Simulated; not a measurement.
Is this MgF₂ structure stable?

The structure comes from a generated guess, relaxed at this level; another structure or a mixture of phases may lie lower.

Method: DFT PBE, scalar-relativistic, plane waves, PAW. Cutoff 420 eV, Γ-centred 6×6×6 mesh (9-atom cell), Gaussian smearing of 0.02 eV, no spin polarisation.

```cif
data_structure
_symmetry_space_group_name_H-M 'P-31m'
_symmetry_Int_Tables_number 162
_cell_length_a 5.1080
_cell_length_b 5.1080
_cell_length_c 4.4628
_cell_angle_alpha 90.000
_cell_angle_beta 90.000
_cell_angle_gamma 120.000
_cell_volume 100.84
loop_
_atom_site_label
_atom_site_type_symbol
_atom_site_symmetry_multiplicity
_atom_site_Wyckoff_symbol
_atom_site_fract_x
_atom_site_fract_y
_atom_site_fract_z
_atom_site_occupancy
Mg1 Mg 2 c 0.33333 0.66667 0.00000 1
Mg2 Mg 1 b 0.00000 0.00000 0.50000 1
F1 F 6 k 0.33283 0.00000 0.23927 1
```

Energies over the elements count from the elements' standard structures at the same level (F₂ as a molecule), with no fitted energy shifts.

Problem. These tests were run: energy against the elements; random kick, then relaxation without symmetry; phonons on a 2×2×2 q mesh; elastic tensor. What do they show?

Solution.

```tsv
test	result
energy against the elements	−3.481 eV/atom
random kick, then relaxation without symmetry	returns
phonons on a 2×2×2 q mesh	no imaginary mode on the mesh
elastic tensor	least eigenvalue 50 GPa
```

It fails none of these tests. Whether a mixture of other phases lies lower isn't tested here.

The kick test ran on a coarse mesh. The run for the phonons used a 6×6×6 k mesh. The run for the elastic tensor used a 6×6×6 k mesh.

Wall times, where recorded: PBE single point (9 atoms), 1.2 s; PBE cell relaxation (9 atoms), 3.7 s; PBE elastic-constant run (9 atoms), 2 min; PBE phonon run, 5.9 min. They ran on 4 threads of Arm Neoverse V2. Launch command: `dft run input.yaml --threads 4 --pin off --max-ram 8192MiB --backend cpu --events-out ev --progress --plain --runs-dir out`. Each time covers all that its run computed. The hosts were shared, so the times are rough. The program was a development build.
